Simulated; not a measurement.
Theory: DFT PBE, scalar-relativistic, plane waves, PAW. Settings: cutoff 420 eV, Γ-centred meshes spaced at most about 0.3 Å⁻¹, and about 0.25 Å⁻¹ or finer for metals (2π included), Gaussian smearing. No spin polarisation.

Temperature and zero-point effects are left out.

Problem. Which of these relaxed structures of Y2SiF2 is the lowest in energy?
1.

```
CELL_PARAMETERS angstrom
3.76054 -5.85673 0.00000
3.76054 5.85673 0.00000
0.00000 0.00000 3.21639
ATOMIC_POSITIONS crystal
Y 0.29168 0.29168 0.50000
Y 0.70832 0.70832 0.50000
Si 0.00000 0.00000 0.00000
F 0.60266 0.39734 0.00000
F 0.39734 0.60266 0.00000
```

2.

```
CELL_PARAMETERS angstrom
3.80606 0.00000 0.00000
-1.90303 3.29615 0.00000
0.00000 0.00000 19.55301
ATOMIC_POSITIONS crystal
Y 0.66667 0.33333 0.91182
Y 0.33333 0.66667 0.41182
Y 0.33333 0.66667 0.08818
Y 0.66667 0.33333 0.58818
Si 0.00000 0.00000 0.50000
Si 0.00000 0.00000 0.00000
F 0.33333 0.66667 0.64290
F 0.33333 0.66667 0.85710
F 0.66667 0.33333 0.14290
F 0.66667 0.33333 0.35710
```

Solution. 2. The other, cell 1, lies 0.54 eV/atom higher. Forms: cell 2 P6_3/mmc; cell 1 Cmmm. Both come from invented guesses. Shaken at random and relaxed again, cell 2 came back. The lowest form computed isn't among them: it has space group P-3m1 (No. 164), 18.9 Å³/atom and lies 135 meV/atom below the best shown.

Weakly bound directions are ill-defined at this level, which has no dispersion term (P6_3/mmc, Cmmm), and this can change margins and order among such cells. Cells without such a test can be saddle points. Some types were kept out of the candidates beforehand, so the set may lack a known form.
